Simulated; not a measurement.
Elements on the sites of an ideal hcp lattice, at a guessed lattice constant:

```yaml
crystal:
  lattice:
    - [2.90302, -5.02817, 0.00000]
    - [2.90302, 5.02817, 0.00000]
    - [0.00000, 0.00000, 9.28966]
  atoms:
    - { symbol: Al, position: [0.33333, 0.16667, 0.12500] }
    - { symbol: Al, position: [0.33333, 0.16667, 0.62500] }
    - { symbol: Al, position: [0.83333, 0.16667, 0.62500] }
    - { symbol: Al, position: [0.33333, 0.66667, 0.12500] }
    - { symbol: Al, position: [0.33333, 0.66667, 0.62500] }
    - { symbol: Al, position: [0.83333, 0.66667, 0.12500] }
    - { symbol: Al, position: [0.83333, 0.66667, 0.62500] }
    - { symbol: Al, position: [0.66667, 0.33333, 0.87500] }
    - { symbol: Al, position: [0.16667, 0.33333, 0.87500] }
    - { symbol: Al, position: [0.66667, 0.83333, 0.87500] }
    - { symbol: Al, position: [0.16667, 0.83333, 0.37500] }
    - { symbol: Al, position: [0.16667, 0.83333, 0.87500] }
    - { symbol: Ta, position: [0.83333, 0.16667, 0.12500] }
    - { symbol: Ta, position: [0.66667, 0.33333, 0.37500] }
    - { symbol: Ta, position: [0.16667, 0.33333, 0.37500] }
    - { symbol: Ta, position: [0.66667, 0.83333, 0.37500] }
```

Cell and atoms were relaxed without symmetry on coarser meshes and computed once more. Theory: DFT PBE, scalar-relativistic, plane waves, PAW.

Settings: cutoff 420 eV, Γ-centred mesh 7×7×4 on the computed 16-atom cell, Gaussian smearing of 0.10 eV; no spin polarisation.

The relaxation ran on 3×3×2 (shifted) and then 4×4×2 k points with a smearing of 0.1 eV, from sites shaken by 0.02 Å.

Question: What does the relaxation give?

Answer: A volume of 16.71 Å³/atom and no gap on the mesh. It lies 0.08 eV/atom below the elements' standard states (static lattices, no corrections for gases). The atoms leave their sites by 0.06 Å (root mean square) and 0.18 Å at most, and the cell stretches by up to 0.1 % at fixed volume.

```
CELL_PARAMETERS angstrom
2.88929 -5.00739 0.00112
2.88867 5.00703 -0.00363
-0.00415 -0.00464 9.24181
ATOMIC_POSITIONS crystal
Al 0.33007 0.16485 0.12908
Al 0.32871 0.16247 0.62641
Al 0.83106 0.16729 0.62242
Al 0.33034 0.66797 0.12915
Al 0.32863 0.66943 0.62653
Al 0.83309 0.66804 0.12917
Al 0.83567 0.66947 0.62651
Al 0.66045 0.33735 0.86959
Al 0.17177 0.33725 0.86950
Al 0.66036 0.82581 0.86960
Al 0.16441 0.83351 0.38186
Al 0.16440 0.83375 0.87713
Ta 0.83112 0.16708 0.10530
Ta 0.66143 0.33658 0.37588
Ta 0.17043 0.33657 0.37585
Ta 0.66147 0.82755 0.37606
```

The final mesh leaves forces up to 0.12 eV/Å and stresses up to 1.1 GPa: the relaxation ran on a coarser mesh, so the cell's shape, its bonds and its energy belong partly to that mesh.

Spin-orbit coupling is left out, which matters for the bands of heavy elements.

Cost: 2 runs of about 8.4 core-minutes in all (earlier runs that led there not counted), on Arm Neoverse V1 (shared hosts).